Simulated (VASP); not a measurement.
## MgTe in VASP 6.6.1, single-point calculation

INCAR

```
IBRION = -1
ISMEAR = -5
LREAL = .FALSE.
LCHARG = .FALSE.
GGA = PE
NBANDS = 11
ENCUT = 520
SIGMA = 0.02
PREC = Accurate
NELM = 85
ISIF = 2
LASPH = .TRUE.
LWAVE = .FALSE.
NSW = 0
EDIFF = 1E-7
```

KPOINTS

```
KPOINTS created by Atomic Simulation Environment
0
Gamma
2 1 1
0 0 0
```

POSCAR

```
Mg Te
 1.0000000000000000
     0.0000000000000000    2.9754042787000001    2.9754042787000001
     2.9456502359000001    0.0000000000000000    2.9754042787000001
     2.9456502359000001    2.9754042787000001    0.0000000000000000
 Mg  Te
   1   1
Cartesian
  0.0000000000000000  0.0000000000000000  0.0000000000000000
  2.9456502359000001  2.9754042787000001  2.9754042787000001
```

The recommended PBE PAW datasets give the neutral cell 8 valence electrons.

Command

```
mpirun -np 1 vasp_std
```

Standard output (part)

```
POSCAR found type information on POSCAR MgTe
 POSCAR found :  2 types and       2 ions
 LDA part: xc-table for (Slater+PW92), standard interpolation
|     Your reciprocal lattice and k-lattice belong to different lattice       |
|     classes:                                                                |
|        The reciprocal lattice is body-centered tetragonal,                  |
|        whereas your k-lattice is base-centered monoclinic.                  |
|     Results are often still useful ...                                      |
|     EEEEEEE  RRRRRR   RRRRRR   OOOOOOO  RRRRRR      ###     ###     ###     |
|     E        R     R  R     R  O     O  R     R     ###     ###     ###     |
|     E        R     R  R     R  O     O  R     R     ###     ###     ###     |
|     EEEEE    RRRRRR   RRRRRR   O     O  RRRRRR       #       #       #      |
|     E        R    R   R    R   O     O  R    R      ###     ###     ###     |
|     EEEEEEE  R     R  R     R  OOOOOOO  R     R     ###     ###     ###     |
|     IBZKPT: tetrahedron method fails for NKPT<4. NKPT = 2                   |
|       ---->  I REFUSE TO CONTINUE WITH THIS SICK JOB ... BYE!!! <----       |
```

VASP stopped before the first electronic step.

The fault: tetrahedra on too few k points.

The run took about 0.9 s on one core of a shared host (Intel Xeon Platinum 8488C).
